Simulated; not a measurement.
Computed with an electronic-structure code, DFT PBE, scalar-relativistic, plane waves, PAW. All cells share a 420 eV cutoff and Γ-centred k meshes spaced about 0.3 Å⁻¹ or finer (0.25 for metals, 2π included). No spin polarisation.

Temperature and zero-point effects are left out.

Two relaxed structures of Be2ZnSe:

A. Space group P3 (No. 143), trigonal, a = 3.937 Å, c = 14.217 Å. Be on a site of symmetry 3 is surrounded by 9 Be at 2.30–2.38 Å and 1 Se at 2.30 Å; Be on a second site of symmetry 3 is surrounded by 3 Be at 2.12 Å and 6 Be at 2.27–2.30 Å; Be on a site of symmetry 1 has 9 Be at 2.12–2.38 Å and 1 Zn at 2.47 Å; around Zn on its first site lie 4 Se at 2.45–2.47 Å and 12 Zn at 3.94–4.17 Å; Se on its first site is surrounded by 4 Zn at 2.45–2.47 Å; 5 more sites not described.

B. Space group Cmcm (No. 63), orthorhombic, a = 3.742 Å, b = 10.793 Å, c = 5.656 Å. Be is surrounded by 1 Se at 2.17 Å, 2 Be at 2.24–2.27 Å, 2 Zn at 2.49 Å and 2 Zn at 2.72 Å; Zn has 4 Be at 2.49 Å, 4 Be at 2.72 Å, 2 Zn at 2.84 Å and 3 Se at 2.99–3.06 Å; around Se lie 2 Be at 2.17 Å, 4 Be at 2.87 Å and 3 Zn at 2.99–3.06 Å.

Question: Which would you expect to be lower, and how large is the difference?

Answer: A is lower, by 279 meV/atom. A has space group P3 (No. 143), 15.9 Å³/atom and no gap on its mesh; B has space group Cmcm (No. 63), 14.3 Å³/atom and no gap. Counting Be or Zn atoms around Se (for each partner element, those within 1.25 times its shortest distance or 1.15 times the sum of covalent radii, where it is the nearest in units of that sum or under 1.3; a plus sign parts groups by distance over the sum of covalent radii), A has Se 4 and B has Se 2+3. The lower one is the more open, so pressure narrows the difference. Both come from trial cells of a structure search.

The zero gap of P3 may come from the functional, which often closes small gaps, or the cell may be a true semimetal. With atoms moved at random, A came back. B had no clear such test and can be a saddle point.

Cost: of two of the runs behind this (PBE cell relaxation; inputs of 8 to 12 atoms), the shorter needed 1.8 min of wall time and the longer 7.2 min, on one thread of Intel Xeon 6975P-C (Granite Rapids). Launch command: `dft run input.yaml --threads 1 --pin off --max-ram 2560MiB --backend cpu --events-out ev --progress --plain --runs-dir out`. The hosts were shared, so the times are rough. The program was a development build.
